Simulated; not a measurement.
**CsYS₂, a known structure type with other elements, at an estimated volume**

```
CELL_PARAMETERS angstrom
4.04955 0.00000 0.00000
-2.02477 3.50701 0.00000
-2.02477 1.16900 7.61858
ATOMIC_POSITIONS crystal
Y 0.50000 0.50000 0.50000
Cs 0.00000 0.00000 0.00000
S 0.23090 0.76910 0.69270
S 0.76910 0.23090 0.30730
```

Single point with r2SCAN, no spin polarisation. Cutoff 500 eV, PAW datasets, 7×7×7 Γ-centred k mesh, fermi-dirac filling (width 0.1 eV).

**Band edges.** Within 0.7 eV of the edges, the states project mainly on S p (91 %) below the gap and on Y d (67 %) above it.
**Forces.** The largest is on S3 (and as large on other atoms): 0.48 eV/Å, components (0.00, 0.00, -0.48). It makes 58° with the line to a nearest neighbour, Y1 at 2.76 Å.
**Electronic structure.** The gap is 2.37 eV, indirect (the least direct gap found is 2.86 eV).
**Stress.** The pressure is 3.6 GPa (compression positive), so with the atoms held at these fractions the cell would first expand. The principal stresses 2.5, 2.5, 5.9 GPa differ, so its shape would change too.
**Contacts.** Y–S at 2.76 Å: least valence density 0.28 e/Å³ and ELF 0.21 there. Cs–S at 3.31 Å: least valence density 0.12 e/Å³ and ELF 0.08 there, a closed-shell (ionic or weak) contact. These are pseudo-fields; inside the PAW spheres they differ from the all-electron ones.

Origin: a known structure type with other elements, at an estimated volume, so it need not be a known compound.

Run time: the run behind this (4 atoms in its input) took 1.8 min on one thread (processor not recorded). The program was a development build.
